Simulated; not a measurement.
AgInS2, ordered on the zincblende lattice (I-42d) with 8 atoms a cell, relaxed with r2SCAN. Ag is surrounded by 4 S at 2.56 Å; S is surrounded by 2 In at 2.48 Å and 2 Ag at 2.56 Å; In is surrounded by 4 S at 2.48 Å.

Space group I-42d (No. 122). a = 5.892 Å, b = 5.892 Å, c = 11.348 Å, α = 90.00°, β = 90.00°, γ = 90.00°

| atom | site | symmetry | x | y | z |
| --- | --- | --- | --- | --- | --- |
| Ag | 4a | -4.. | 0.0000 | 0.0000 | 0.0000 |
| S | 8d | .2. | 0.2617 | 0.2500 | 0.1250 |
| In | 4b | -4.. | 0.5000 | 0.5000 | 0.0000 |

3 runs of the program on this cell differ in the functional (and in the settings that go with it). Levels are in eV from each run's valence top; v1 is the last filled band, c1 the first empty one.

Run A, mean stress +1.6 GPa (compression positive):
```tsv
point	v4	v3	v2	v1	c1	c2
Γ	-1.72	-0.18	-0.18	0.00	0.42	2.85
X	-0.79	-0.79	-0.46	-0.46	1.97	1.97
P	-0.81	-0.81	-0.60	-0.60	2.21	2.21
```

Run B, mean stress 0.0 GPa (compression positive):
```tsv
point	v4	v3	v2	v1	c1	c2
Γ	-1.75	-0.18	-0.18	0.00	0.82	3.14
X	-0.80	-0.80	-0.47	-0.47	2.36	2.36
P	-0.82	-0.82	-0.60	-0.60	2.59	2.59
```

Run C, mean stress +0.2 GPa (compression positive):
```tsv
point	v4	v3	v2	v1	c1	c2
Γ	-1.95	-0.17	-0.17	0.00	1.47	3.81
X	-0.87	-0.87	-0.53	-0.53	3.08	3.08
P	-0.88	-0.88	-0.66	-0.66	3.31	3.31
```

Question: Match the runs to PBE, r2SCAN, HSE06.

Answer: A is PBE, B is r2SCAN, C is HSE06. In order of the gap: PBE 0.42, r2SCAN 0.82, HSE06 1.47 eV.

(Calculated; spin-unpolarised; the phase may be known or hypothetical.)

Spin-orbit coupling is left out, which matters wherever the heavy atoms make up the band edges.

The program warns that its thresholds are loose for a hybrid's stress.

Wall times with 8 atoms in the input: r2SCAN single point, 57 s on one thread; PBE band structure, 62 s on one thread; PBE relaxation, 2.8 min on one thread; r2SCAN relaxation, 3.3 min on one thread; HSE06 single point, 3.3 min on one NVIDIA H100 GPU, with one thread. They ran on one thread of AMD EPYC 7R13 (Zen 3), plus one NVIDIA H100 GPU for one of the runs. Each time covers all that its run computed. The hosts were shared, so the times are rough. The program was a development build.
